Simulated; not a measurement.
Elements on the sites of an ideal rock salt lattice, at a guessed lattice constant:

```
C Ti Cr W
1.0
     2.21876    2.21876    4.43752
    -2.21876   -2.21876    4.43752
     6.65628   -4.43752    2.21876
C Ti Cr W
10 1 2 7
Direct
  0.95000 0.75000 0.60000
  0.85000 0.25000 0.80000
  0.35000 0.75000 0.80000
  0.75000 0.75000 0.00000
  0.15000 0.75000 0.20000
  0.05000 0.25000 0.40000
  0.55000 0.75000 0.40000
  0.45000 0.25000 0.60000
  0.25000 0.25000 0.00000
  0.65000 0.25000 0.20000
  0.20000 0.00000 0.60000
  0.60000 0.00000 0.80000
  0.00000 0.00000 0.00000
  0.10000 0.50000 0.80000
  0.40000 0.00000 0.20000
  0.30000 0.50000 0.40000
  0.80000 0.00000 0.40000
  0.70000 0.50000 0.60000
  0.50000 0.50000 0.00000
  0.90000 0.50000 0.20000
```

Cell and atoms were relaxed without symmetry on coarser meshes and computed once more. These are results of an electronic-structure code, DFT PBEsol, scalar-relativistic, plane waves, PAW, not measurements.

Plane waves to 420 eV, a k mesh through Γ of 7×7×5 on the computed 20-atom cell and Gaussian smearing (0.10 eV); collinear spin from starting moments 0 0 0 0 0 0 0 0 0 0 0 -1.77 -1.67 0 0 0 0 0 0 0 μB.

The relaxation ran on 3×3×2 (shifted) and then 4×4×3 k points with a smearing of 0.1 eV, from sites shaken by 0.02 Å.

Task: What does the relaxation give?

Result: A volume of 9.93 Å³/atom and no gap on the mesh. It lies 0.02 eV/atom above the elements' standard states (static lattices, no corrections for gases). The atoms leave their sites by 0.08 Å (root mean square) and 0.17 Å at most, and the cell stretches by up to 0.3 % at fixed volume. One magnetic start was tried.

```
CELL_PARAMETERS angstrom
2.14744 2.15942 4.29984
-2.13988 -2.14487 4.28879
6.44349 -4.31124 2.14557
ATOMIC_POSITIONS crystal
C 0.94957 0.75346 0.60031
C 0.84422 0.24129 0.80323
C 0.34770 0.75811 0.80642
C 0.76001 0.75836 0.99417
C 0.13807 0.76169 0.19729
C 0.05432 0.24772 0.40122
C 0.54769 0.75124 0.40580
C 0.44385 0.24802 0.61138
C 0.25539 0.23990 0.99886
C 0.66126 0.24065 0.19315
Ti 0.19488 0.00138 0.60481
Cr 0.60886 0.98696 0.79681
Cr 0.01496 0.01660 0.98183
W 0.09831 0.50125 0.80337
W 0.41458 0.97007 0.19147
W 0.30414 0.49587 0.39761
W 0.77565 0.02636 0.40736
W 0.69498 0.50490 0.60748
W 0.50312 0.49278 0.00447
W 0.90504 0.50772 0.20435
```

The final mesh leaves forces up to 0.09 eV/Å and stresses up to 0.3 GPa: the relaxation ran on a coarser mesh, so the cell's shape, its bonds and its energy belong partly to that mesh.

Spin-orbit coupling is left out, which matters for the bands of heavy elements. Only parallel moments were tried here.

Cost: 2 runs of about 13 core-minutes in all (earlier runs that led there not counted), on AMD EPYC 9R45 (Zen 5) (shared hosts).